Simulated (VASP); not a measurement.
Crystal: Zr3Ge.

```
Zr Ge
1.0
     0.00000    3.44402    3.44402
     3.44402    0.00000    3.44402
     3.44402    3.44402    0.00000
Zr Ge
3 1
Direct
  0.25000 0.25000 0.25000
  0.75000 0.75000 0.75000
  0.50000 0.50000 0.50000
  0.00000 0.00000 0.00000
```

The cell was built by a generator and needn't be a form met in nature.

| Item | Value |
| --- | --- |
| Program | VASP 6.6.1 |
| Task | relaxation of cell and atoms |
| Functional | PBEsol |
| Potentials or basis | VASP PAW PBE potentials, release 64 (Zr_sv, Ge_d) |
| Cutoff | 600 eV |
| k mesh | 5 × 5 × 5 |
| Occupations | fermi-dirac, width 0.05 eV |
| Spin | no spin polarisation |

At the start: pressure -4.3 GPa; volume 20.43 Å³/atom.

Task: How do energy, volume and symmetry change on relaxing?

Result: Over 3 steps the energy falls by 11.2 meV/atom and the volume is 19.61 Å³/atom (-4.0 %); space group Fm-3m (No. 225, to 0.05 Å).

Step by step:
| step | energy change (eV) | largest force (eV/Å) | pressure (GPa) | volume (Å³) |
| --- | --- | --- | --- | --- |
| 1 | 0.0000 | 0.0000 | -4.25 | 81.70 |
| 2 | -0.0036 | 0.0000 | 4.68 | 75.46 |
| 3 | -0.0449 | 0.0000 | -0.05 | 78.43 |

Final structure:
```
Zr Ge
1.0
     0.00000    3.39738    3.39738
     3.39738    0.00000    3.39738
     3.39738    3.39738    0.00000
Zr Ge
3 1
Direct
  0.25000 0.25000 0.25000
  0.75000 0.75000 0.75000
  0.50000 0.50000 0.50000
  0.00000 0.00000 0.00000
```

Caveat: the PAW data sets were made with another functional, which shifts forces and pressure a little.

Timing: the PBEsol cell relaxation behind this (4 atoms in its input) took 63 s (wall time) on one MPI rank of Intel Xeon Platinum 8559C (Emerald Rapids). Command: `mpirun -np 1 vasp_std > vasp.out`. The host was shared with other jobs, which can slow a run.
